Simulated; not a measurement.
The computed numbers are results of r²SCAN, scalar-relativistic (no spin polarisation) in a plane-wave PAW code at 500 eV, Γ-centred 12×12×12 mesh, 0.05 eV Gaussian smearing; PAW files: the program's generated set soft_2.

A compound RuX has these computed properties.

```yaml
Space_group: Fm-3m (No. 225)
Conventional_cell: a = 5.354 Å, b = 5.354 Å, c = 5.354 Å, α = 90.00°, β = 90.00°, γ = 90.00°
Volume: 19.19 Å³/atom
Band_gap: zero (metallic)
Density_of_states_at_the_Fermi_level: about 1 states/(eV·atom)
Bader_charges: Ru -0.29; X 0.29 e
Formation_energy_from_the_elements_0_K_uncorrected: 0.39 eV/atom (unstable against the elements)
Bulk_modulus_Birch–Murnaghan: 146 GPa
Pressure_derivative_B0′: 4.9
```

Sites: Ru on 4b, X on 4a.

Q: Which element is X?
A. Sb
B. Te
C. I
D. Sn

A: A. X is Sb, so the compound is RuSb.

The start was a prototype's sites filled with these elements. The Crystallography Open Database lists the compound in space group Pnma, so this is a trial structure.

These numbers lack spin–orbit coupling. The cell is a metal with an odd number of electrons, and spin polarisation wasn't tried.

Cost: 6 of the runs behind this (r2SCAN single point; inputs of 2 atoms) needed 3 to 16 s of wall time each (median 3.2 s), on 2 threads of Arm Neoverse V2. Launch command: `dft run input.yaml --threads 2 --pin off --max-ram 2662MiB --backend cpu --events-out ev --progress --plain --runs-dir out`. The hosts were shared, and the program was a development build.
